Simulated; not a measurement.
## The 2H-WS2 monolayer between two gates

Aim: charge, voltage and capacitance of the 2H-WS2 monolayer in a field-effect set-up.

Main program and level: unnamed code; plane-wave DFT, PBE-D3(BJ), built-in PAW, in the first sound run; inputs show where later runs differ.

### Step 1. Set-up

The cell holds 3 atoms: 2 S and 1 W. Cell: a = 3.180 Å, b = 3.180 Å, c = 37.976 Å, α = 90.0°, β = 90.0°, γ = 120.0°. Vacuum lies along c.

### Step 2. Relaxing the slab

The starting cell is a guess, so the in-plane lattice and the atoms are relaxed first, with the slab cut off from its images along the normal.

The input, input.yaml:

```yaml
crystal:
  lattice:
    - [3.18, 0.0, 0.0]
    - [-1.59, 2.753960784, 0.0]
    - [0.0, 0.0, 37.9756202327]
  atoms:
    - { symbol: S, position: [0.3333333333, 0.6666666667, 0.4542387957] }
    - { symbol: W, position: [0.0, 0.0, 0.5] }
    - { symbol: S, position: [0.3333333333, 0.6666666667, 0.5457612043] }
  periodic: [true, true, false]
kpoints:
  mp_grid: { grid: [12, 12, 1] }
hamiltonian:
  xc: pbe
  dispersion: d3bj
scf:
  occupations: { method: fermi_dirac, width: 0.05 }
  convergence: { dr2_threshold: 1.0e-09 }
relax:
  f_tol: 0.004
  max_steps: 90
  cell: {}
output:
  write_potential: true
  write_density: true
  volumetric_format: npy
```

On the command line:

```sh
> dft run input.yaml --threads 4 --pin off --max-ram 6144MiB --backend cpu --events-out ev --progress --plain --runs-dir out
```

Numbers of over 12 decimals in the logs are rounded to 6 here.

The program printed:

```text
Warning: relax.cell: scf.convergence.dr2_threshold = 1e-9 eV is looser than the 1.65205205769e-10 eV advised for a relaxation that steers and ends on the stress (1e-10 eV for each atom of the cell: 3, times the square of relax.cell.stress_2d_tol = 0.05 N/m over 13.5 Å (the atoms' height at the walk's start and 5 Å past either face), 3.710e-2 GPa, over a crystal's default 0.05). What an SCF threshold leaves in a stress goes as its square root, and in the free energy as the threshold itself, and one threshold admits the most on a small cell: [figures from the program's tests cut] Set scf.convergence.dr2_threshold to 1.65205205769e-10 eV or tighter. [rest of the remark cut]
Engine: dft, aarch64-unknown-linux-gnu
Pseudopotentials: kind: paw
Pseudopotential: S, paw, valence charge 6, recommended cutoff 420 eV (normal), S.paw
Pseudopotential: W, paw, valence charge 14, recommended cutoff 420 eV (normal), W.paw
Functional definition: PBE
  parameter kappa = 0.804
  parameter beta = 0.066725
  exchange = pbe_x(kappa = kappa, mu = beta*pi^2/3)
  correlation = pbe_c(beta = beta)
Crystal: 3 atoms, lattice volume = 332.575 Å³
Basis set: ecut = 420 eV, 6523 PW (Γ), exchange–correlation on 48×48×512 points (8 copies of the dense FFT grid, shifted against one another)
Bands: 17, of which v1, the nominal top of the filled ones, is band 13 counted from 1 (12 counted from 0)
Symmetry: 12 space group operations
Space group: P-6m2 (ITA 187), of the structure as read, at distance tolerance 6.9e-5 Å
k-points: 19 of 144 (time reversal used)
Non-local potential: S, projectors of the file, l = 0: 2, l = 1: 2, l = 2: 2
Non-local potential: W, projectors of the file, l = 0: 3, l = 1: 2, l = 2: 2, l = 3: 1
PAW form: soft (Blöchl's): semilocal exchange-correlation on the pseudo side does not see the compensation charge
PAW one-centre angular grid: S, 110 points (default); XC on 64 Gauss nodes
PAW one-centre angular grid: W, 590 points (default); XC on 64 Gauss nodes
Initial density: superposition of atomic densities (neutral atoms: chi_scale 0, normalization atom), corrected by the library's trained network
Initial wavefunctions: pseudopotential atomic-orbital guess
Functional: x = pbe(κ = 0.804, μ = 0.219515), c = pbe(β = 0.066725)
SCF iter   1: F=—  HF=-12191.857137 eV  |F-HF|=—  |Δ(HF+E_count)|=         —  Δρ=2.09e-3  dr2=5.16e-3  ethr=1.77e-3  ⟨swp⟩=14.2  Hψ=3077  notcnv=0
preconditioner: auto → Resta (q_TF=auto, 1.784 Å⁻¹)  ε∞=2.2  [insulator: Δε(μ)=1.417 eV  Ē_g=7.998 eV  σ=0.050 eV  W_gap=1.00  n_scr=20 (ndim 8)  ℏωp=8.6 eV  f_vac=0.802  D(μ)=0.00/eV (n_scr^D=0)  ε∞_Penn≈2.2  vacuum switching on, ρ_ref=4.6e-3 e/Å³]
SCF iter   2: F=—  HF=-12191.863566 eV  |F-HF|=—  |Δ(HF+E_count)|=   6.43e-3  Δρ=1.13e-3  dr2=1.61e-3  ethr=1.99e-5  ⟨swp⟩=3.4  Hψ=1000  notcnv=0
SCF iter   3: F=—  HF=-12191.867113 eV  |F-HF|=—  |Δ(HF+E_count)|=   3.55e-3  Δρ=7.27e-4  dr2=6.70e-3  ethr=6.19e-6  ⟨swp⟩=3.8  Hψ=748  notcnv=0  recentre
SCF iter   4: F=—  HF=-12191.866299 eV  |F-HF|=—  |Δ(HF+E_count)|=   8.14e-4  Δρ=6.47e-5  dr2=7.61e-6  ethr=6.19e-6  ⟨swp⟩=2.1  Hψ=465  notcnv=0
SCF iter   5: F=—  HF=-12191.866283 eV  |F-HF|=—  |Δ(HF+E_count)|=   1.57e-5  Δρ=2.05e-5  dr2=1.02e-6  ethr=2.93e-8  ⟨swp⟩=4.4  Hψ=883  notcnv=0
SCF iter   6: F=—  HF=-12191.866285 eV  |F-HF|=—  |Δ(HF+E_count)|=   1.53e-6  Δρ=3.76e-6  dr2=9.51e-8  ethr=3.93e-9  ⟨swp⟩=3.3  Hψ=685  notcnv=0
SCF iter   7: F=—  HF=-12191.866285 eV  |F-HF|=—  |Δ(HF+E_count)|=   1.20e-7  Δρ=1.13e-6  dr2=5.82e-9  ethr=3.66e-10  ⟨swp⟩=3.1  Hψ=630  notcnv=0
SCF iter   8: F=-12191.866285 eV  HF=-12191.866285 eV  |F-HF|=3.69e-9  |Δ(HF+E_count)|=  3.97e-10  Δρ=3.59e-7  dr2=6.84e-10  ethr=3.85e-12  ⟨swp⟩=13.8  Hψ=2938  notcnv=0
SCF 1 converged in 8 iterations: F = -12191.866285 eV  dr2 = 6.84e-10
  greatest PAW one-centre occupation: 1.000 electrons in one spin orbital (limit 2), on the W atom at site 1 (counted from 0), in its partial waves of l = 0
relax step   1: F+E_penalty+E_count = -12191.86628501 eV  Δ(F+E_penalty+E_count) = +0.000e0 eV  max|allowed force component| = 2.673e0 eV/Å  Δτ_max = 0.0000 Å  P = -6.287 N/m  Ω = 332.575 Å³  fix = [c, alpha, beta]  reactions: c -0.000 N/m  (8 SCF iters, accepted)
Crystal: 3 atoms, lattice volume = 330.746 Å³
Basis set: ecut = 420 eV, 6451 PW (Γ), exchange–correlation on 48×48×512 points (8 copies of the dense FFT grid, shifted against one another)
Initial density: handed on by an earlier stage of this run
Initial wavefunctions: those handed on with the density
iter 1 solved again at ethr=9.46e-4 eV; its pass at ethr=3.10e-3 eV (dr2=2.46e-1 eV) is discarded
SCF iter   1: F=—  HF=-12192.392210 eV  |F-HF|=—  |Δ(HF+E_count)|=         —  Δρ=6.86e-3  dr2=2.56e-1  ethr=9.46e-4  ⟨swp⟩=1.7  Hψ=3427  notcnv=0
preconditioner: auto → Resta (q_TF=auto, 1.786 Å⁻¹)  ε∞=2.0  [insulator: Δε(μ)=1.633 eV  Ē_g=8.783 eV  σ=0.050 eV  W_gap=1.00  n_scr=20 (ndim 8)  ℏωp=8.7 eV  f_vac=0.815  D(μ)=0.00/eV (n_scr^D=0)  ε∞_Penn≈2.0  vacuum switching on, ρ_ref=5.6e-3 e/Å³]
SCF iter   2: F=—  HF=-12192.368580 eV  |F-HF|=—  |Δ(HF+E_count)|=   2.36e-2  Δρ=4.26e-3  dr2=1.63e-1  ethr=9.46e-4  ⟨swp⟩=3.8  Hψ=725  notcnv=0
SCF iter   3: F=—  HF=-12192.342322 eV  |F-HF|=—  |Δ(HF+E_count)|=   2.63e-2  Δρ=2.10e-3  dr2=1.24e-2  ethr=6.25e-4  ⟨swp⟩=3.1  Hψ=680  notcnv=0
SCF iter   4: F=—  HF=-12192.340173 eV  |F-HF|=—  |Δ(HF+E_count)|=   2.15e-3  Δρ=4.45e-4  dr2=6.70e-4  ethr=4.76e-5  ⟨swp⟩=3.3  Hψ=662  notcnv=0
SCF iter   5: F=—  HF=-12192.340130 eV  |F-HF|=—  |Δ(HF+E_count)|=   4.24e-5  Δρ=1.42e-4  dr2=8.50e-5  ethr=2.58e-6  ⟨swp⟩=3.4  Hψ=690  notcnv=0
SCF iter   6: F=—  HF=-12192.340074 eV  |F-HF|=—  |Δ(HF+E_count)|=   5.67e-5  Δρ=3.88e-5  dr2=7.49e-6  ethr=3.27e-7  ⟨swp⟩=3.3  Hψ=691  notcnv=0
SCF iter   7: F=—  HF=-12192.340071 eV  |F-HF|=—  |Δ(HF+E_count)|=   2.54e-6  Δρ=6.20e-6  dr2=1.21e-7  ethr=2.88e-8  ⟨swp⟩=3.1  Hψ=669  notcnv=0
SCF iter   8: F=—  HF=-12192.340071 eV  |F-HF|=—  |Δ(HF+E_count)|=   1.20e-7  Δρ=1.10e-6  dr2=3.93e-9  ethr=4.65e-10  ⟨swp⟩=3.9  Hψ=818  notcnv=0
SCF iter   9: F=-12192.340071 eV  HF=-12192.340071 eV  |F-HF|=4.58e-10  |Δ(HF+E_count)|=  8.26e-10  Δρ=2.01e-7  dr2=1.27e-10  ethr=3.85e-12  ⟨swp⟩=14.1  Hψ=2937  notcnv=0
SCF 2 converged in 9 iterations: F = -12192.340071 eV  dr2 = 1.27e-10
relax step   2: F+E_penalty+E_count = -12192.34007130 eV  Δ(F+E_penalty+E_count) = -4.738e-1 eV  max|allowed force component| = 5.970e-1 eV/Å  Δτ_max = 0.1949 Å  P = +0.572 N/m  Ω = 330.746 Å³  energy of the carried Pulay correction = +4.442e-5 eV  fix = [c, alpha, beta]  reactions: c +0.000 N/m  (9 SCF iters, accepted)
Crystal: 3 atoms, lattice volume = 328.343 Å³
Basis set: ecut = 420 eV, 6343 PW (Γ), exchange–correlation on 48×48×512 points (8 copies of the dense FFT grid, shifted against one another)
iter 1 solved again at ethr=2.68e-5 eV; its pass at ethr=3.10e-3 eV (dr2=6.98e-3 eV) is discarded
SCF iter   1: F=—  HF=-12192.359171 eV  |F-HF|=—  |Δ(HF+E_count)|=         —  Δρ=1.35e-3  dr2=6.43e-3  ethr=2.68e-5  ⟨swp⟩=3.2  Hψ=3264  notcnv=0
preconditioner: auto → Resta (q_TF=auto, 1.788 Å⁻¹)  ε∞=2.0  [insulator: Δε(μ)=1.955 eV  Ē_g=8.758 eV  σ=0.050 eV  W_gap=1.00  n_scr=20 (ndim 8)  ℏωp=8.7 eV  f_vac=0.810  D(μ)=0.00/eV (n_scr^D=0)  ε∞_Penn≈2.0  vacuum switching on, ρ_ref=5.6e-3 e/Å³]
SCF iter   2: F=—  HF=-12192.358302 eV  |F-HF|=—  |Δ(HF+E_count)|=   8.69e-4  Δρ=6.89e-4  dr2=3.60e-3  ethr=2.47e-5  ⟨swp⟩=2.5  Hψ=576  notcnv=0
SCF iter   3: F=—  HF=-12192.357812 eV  |F-HF|=—  |Δ(HF+E_count)|=   4.90e-4  Δρ=4.64e-4  dr2=9.14e-4  ethr=1.39e-5  ⟨swp⟩=2.8  Hψ=565  notcnv=0
SCF iter   4: F=—  HF=-12192.357694 eV  |F-HF|=—  |Δ(HF+E_count)|=   1.18e-4  Δρ=2.22e-4  dr2=2.00e-4  ethr=3.51e-6  ⟨swp⟩=2.3  Hψ=492  notcnv=0
SCF iter   5: F=—  HF=-12192.357661 eV  |F-HF|=—  |Δ(HF+E_count)|=   3.24e-5  Δρ=4.41e-5  dr2=5.51e-6  ethr=7.70e-7  ⟨swp⟩=3.3  Hψ=565  notcnv=0
SCF iter   6: F=—  HF=-12192.357643 eV  |F-HF|=—  |Δ(HF+E_count)|=   1.83e-5  Δρ=9.94e-6  dr2=4.55e-7  ethr=2.12e-8  ⟨swp⟩=3.3  Hψ=730  notcnv=0
SCF iter   7: F=—  HF=-12192.357643 eV  |F-HF|=—  |Δ(HF+E_count)|=   4.20e-7  Δρ=1.21e-6  dr2=4.22e-9  ethr=1.75e-9  ⟨swp⟩=3.3  Hψ=648  notcnv=0
SCF iter   8: F=-12192.357643 eV  HF=-12192.357643 eV  |F-HF|=4.51e-10  |Δ(HF+E_count)|=  6.04e-10  Δρ=2.88e-7  dr2=4.12e-10  ethr=3.85e-12  ⟨swp⟩=14.6  Hψ=3155  notcnv=0
SCF 3 converged in 8 iterations: F = -12192.357643 eV  dr2 = 4.12e-10
relax step   3: F+E_penalty+E_count = -12192.35764348 eV  Δ(F+E_penalty+E_count) = -1.757e-2 eV  max|allowed force component| = 1.366e-1 eV/Å  Δτ_max = 0.0400 Å  P = -0.304 N/m  Ω = 328.343 Å³  energy of the carried Pulay correction = +1.032e-4 eV  fix = [c, alpha, beta]  reactions: c -0.000 N/m  (8 SCF iters, accepted)
[...]
relax step   4: F+E_penalty+E_count = -12192.35859429 eV  Δ(F+E_penalty+E_count) = -9.508e-4 eV  max|allowed force component| = 4.609e-3 eV/Å  Δτ_max = 0.0065 Å  P = -0.005 N/m  Ω = 328.256 Å³  energy of the carried Pulay correction = +1.053e-4 eV  fix = [c, alpha, beta]  reactions: c -0.000 N/m  (7 SCF iters, accepted)
[...]
relax step   5: F+E_penalty+E_count = -12192.35859497 eV  Δ(F+E_penalty+E_count) = -6.791e-7 eV  max|allowed force component| = 4.225e-5 eV/Å  Δτ_max = 0.0003 Å  P = -0.000 N/m  Ω = 328.275 Å³  energy of the carried Pulay correction = +1.048e-4 eV  fix = [c, alpha, beta]  reactions: c -0.000 N/m  (5 SCF iters, accepted)
Initial wavefunctions: pseudopotential atomic-orbital guess (no wavefunctions were taken with the density)
iter 1 solved again at ethr=1.57e-7 eV; its pass at ethr=3.10e-3 eV (dr2=4.08e-5 eV) is discarded
SCF iter   1: F=—  HF=-12192.358517 eV  |F-HF|=—  |Δ(HF+E_count)|=         —  Δρ=8.53e-6  dr2=3.45e-8  ethr=1.57e-7  ⟨swp⟩=6.8  Hψ=5142  notcnv=0
SCF iter   2: F=—  HF=-12192.358480 eV  |F-HF|=—  |Δ(HF+E_count)|=   3.71e-5  Δρ=4.31e-6  dr2=9.65e-9  ethr=1.33e-10  ⟨swp⟩=5.3  Hψ=1075  notcnv=0
SCF iter   3: F=—  HF=-12192.358480 eV  |F-HF|=—  |Δ(HF+E_count)|=   7.69e-9  Δρ=1.38e-6  dr2=1.97e-8  ethr=3.71e-11  ⟨swp⟩=3.0  Hψ=648  notcnv=0
SCF iter   4: F=-12192.358480 eV  HF=-12192.358480 eV  |F-HF|=5.06e-10  |Δ(HF+E_count)|=   2.93e-9  Δρ=2.86e-7  dr2=8.10e-11  ethr=3.85e-12  ⟨swp⟩=15.5  Hψ=3566  notcnv=0
SCF 6 converged in 4 iterations: F = -12192.358480 eV  dr2 = 8.10e-11
relax step   6: F+E_penalty+E_count = -12192.35848004 eV  Δ(F+E_penalty+E_count) = +1.149e-4 eV  max|allowed force component| = 9.114e-5 eV/Å  Δτ_max = 0.0000 Å  P = +0.002 N/m  Ω = 328.275 Å³  fix = [c, alpha, beta]  reactions: c +0.000 N/m  stress off target by 1.95e-3 N/m on what of the cell is left free  SCF on the basis re-selected at this cell (its energy is not comparable with the rows above)  (4 SCF iters)
basis re-selected at this cell: Δ(F+E_penalty+E_count) = +1.149e-4 eV, ΔP = +0.002 N/m vs the last step (what re-selecting the basis moved, of the pressure what is left beyond the Pulay correction that the steps carried, after the strain that the cell walked since its last selection, with what the two solves' SCF thresholds leave and, on support functions, any second-order correction that the steps lacked; it is no m [...]
WARN: The output density's exchange-correlation potential varies sharply where the density is thin. Do not read a vacuum level from v_tot or v_xc, or from such a field of the output density. On a cell that repeats whose density bears no net charge and no dipole along the vacuum's axis use v_es (v_loc + v_h of the components); under efield.dipole_correction with no amplitude use v_es + v_field, which holds any externa [...]
SCF converged after 4 iterations
Free energy (F): -12192.358480 eV
Harris-Foulkes:  -12192.358480 eV  (|F-HF|=5.06e-10)
Internal energy: -12192.358480 eV  (E = F + TS)
E sigma→0 (E₀):  -12192.358480 eV
Fermi energy:    -4.737075 eV
--- Per-component energies (eV) ---
  E_band       = -622.085616
  E_kinetic    = 666.304680
  E_local      = -58578.157637  (includes V_loc(G=0)·N_el)
  E_nonlocal   = 57.290714
  E_hartree    = 28891.264947
  E_xc         = -462.122201
  E_vxc        = -414.961089  (∫ρ·V_xc dr)
  E_paw        = -9763.128053  (= ΣΔE_a)
  E_vpaw       = -135.091829  (= ΣTr[D̂ρ^β])
  E_aug_tail   = -0.000062  (compensation charges beyond the density's cutoff)
  E_ewald      = 26997.118770
  E_disp       = -0.929638  (pairwise vdW)
  E_smearing   = -0.000000  (= −TS)
  E_closure    = 0.000000  (closes the sum)
  Σ components = -12192.358480   (vs F -12192.358480, Δ=0.00e0)
--- Forces (eV/Å), atoms counted from 1 ---
  atom   1  S      0.00000000     0.00000000    -0.00009114
  atom   2  W     -0.00000000     0.00000000     0.00000000
  atom   3  S      0.00000000     0.00000000     0.00009114
  max |Σ_I F_I| component: 9.25e-18 eV/Å
--- 2D stress c σ (N/m, compression-positive) ---
        0.001951       0.000000       0.000000
        0.000000       0.001951       0.000000
        0.000000       0.000000       0.000000
  P = ½ c Tr σ = 0.0020 N/m
--- Band table (eV; the first three rows and the last of 19) ---
  k-point 0: bands = [... 9 lower, -7.8800, -7.2533, -7.2533, -5.8191, -2.7468, -2.7468, -2.6149, -2.6149]
  k-point 1: bands = [... 9 lower, -8.2501, -7.4381, -7.0917, -5.8682, -2.9120, -2.8493, -2.7190, -2.5305]
  k-point 2: bands = [... 9 lower, -8.0680, -7.8681, -7.1090, -6.1103, -3.3440, -2.9422, -2.8380, -2.0373]
  k-point 18: bands = [... 9 lower, -9.5819, -8.9744, -8.1156, -5.6865, -3.7663, -2.3938, -1.6156, -0.0475]
--- Relaxed structure (5 steps of the walk, 5 accepted, 1 SCFs on fresh bases) ---
  F+E_penalty+E_count = -12192.35848004 eV   max|allowed force component| = 9.114e-5 eV/Å   (the final SCF, on the basis selected at the relaxed cell)
  cell:  # Å, volume = 328.2751 Å³
    - [3.159375, 7.632751893148902e-19, 0]
    - [-1.579688, 2.736099, 0]
    - [0, 0, 37.9756202327]
  atoms:
    - { symbol: S, position: [0.333333, 0.666667, 0.458498] }
    - { symbol: W, position: [0, -2.878355989888597e-17, 0.500000] }
    - { symbol: S, position: [0.333333, 0.666667, 0.541502] }
```

The job ended after 28 s (4 threads of Arm Neoverse N1, shared host; peak memory 0.62 GiB).

Relaxation path:

```
step  energy less that of the first step (eV)  largest force component (eV/Å)  volume (Å³)
   1                                   0.0000                          2.6732       332.58
   2                                  -0.4738                          0.5970       330.75
   3                                  -0.4914                          0.1366       328.34
   4                                  -0.4923                          0.0046       328.26
   5                                  -0.4923                          0.0000       328.28
  6*                                  -0.4922                          0.0001       328.28
```

Relaxation steps marked * repeat the geometry before them on a plane-wave basis chosen anew for their cell, so energy and pressure can jump there.

The run keeps the 12 symmetry operations that it works with, so distortions that break them were not tested.

```
cell as run  before  after  change
      a (Å)   3.180  3.159  -0.6 %
      b (Å)   3.180  3.159  -0.6 %
```

The atoms that moved most (Å, along periodic axes as changes of fractional coordinates times the final cell, across vacuum about the mean position):

```
atom     dx     dy      dz  length
  S3  0.000  0.000  -0.162   0.162
  S1  0.000  0.000   0.162   0.162
```

The relaxed structure:

```xyz
3
Lattice="3.1594 0.0000 0.0000 -1.5797 2.7361 0.0000 0.0000 0.0000 37.9756" Properties=species:S:1:pos:R:3
S     0.0000    1.8241   17.4117
W     0.0000    0.0000   18.9878
S     0.0000    1.8241   20.5639
```

Numbers from this step:

| Property | Result |
| --- | --- |
| gap on the k-mesh | 1.920 eV |

The lattice constant a goes from 3.180 to 3.159 Å.

(Continued in part 2 of 4.)

[Logs are printed without paths, hosts, clocks, repeated set-up lines and the standing remarks that a program may print on its own settings, such as how far it seeks lower states.]

[Hosts, paths, dates, database ids (printed as entryN), source tags and the programs' standing remarks are cut or masked in the printed files.]

[Maps of the electrostatic potential energy from the program leave out the sawtooth potential of an applied field or a dipole correction, so their vacuum need not be flat; planar profiles and work functions include it.]
